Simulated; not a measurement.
MgSe:

```
CELL_PARAMETERS angstrom
4.49026 0.00000 0.00000
-2.24513 3.88868 0.00000
0.00000 0.00000 2.75881
ATOMIC_POSITIONS crystal
Mg 0.00000 0.00000 0.00000
Se 0.66667 0.33333 0.50000
```

The cell was built by a generator and needn't be a form met in nature.

| Item | Value |
| --- | --- |
| Program | unnamed code |
| Task | relaxation of cell and atoms |
| Functional | PBE |
| Dispersion | D3(BJ) |
| Potentials or basis | built-in PAW |
| Cutoff | 420 eV (not typed: the program's choice for these potentials) |
| k mesh | 7 × 7 × 10 |
| Occupations | fermi-dirac, width 0.05 eV |
| Spin | no spin polarisation |

At the start: volume 24.09 Å³/atom.

Task: How do energy, volume and symmetry change on relaxing?

Result: It ends after 13 steps and the volume is 20.87 Å³/atom (-13.4 %); space group P-6m2 (No. 187, to 0.05 Å).

Step by step:
```tsv
step	energy change (eV)	largest force (eV/Å)	volume (Å³)
1	0.0000	0.0000	48.17
2	-0.2075	0.0000	47.61
3	-0.5554	0.0000	47.07
4	-0.9264	0.0000	45.63
5	-1.2396	0.0000	43.76
6	-1.3477	0.0000	40.30
7	-1.3556	0.0000	41.61
8	-1.3557	0.0000	41.57
9	-1.3557	0.0000	41.57
10	-1.3641	0.0000	41.57
11	-1.3646	0.0000	41.72
12	-1.3646	0.0000	41.74
13	-1.3646	0.0000	41.74
```

Final structure:
```xyz
2
Lattice="3.7400 0.0000 0.0000 -1.8700 3.2390 0.0000 0.0000 0.0000 3.4457" Properties=species:S:1:pos:R:3 pbc="T T T"
Mg    0.0000    0.0000    0.0000
Se    1.8700    1.0797    1.7229
```

Caveat: the plane-wave basis is chosen anew once the cell has moved, so the energies of steps on either side of that aren't comparable.

Time and hardware: the PBE+D3(BJ) cell relaxation behind this (2 atoms in its input) took 25 s of wall time on 2 threads of Arm Neoverse V2, with a peak memory of 0.35 GiB. Command: `dft run input.yaml --threads 2 --pin off --max-ram 5632MiB --backend cpu --events-out ev --progress --plain --runs-dir out`. The host was shared, and the program was a development build.
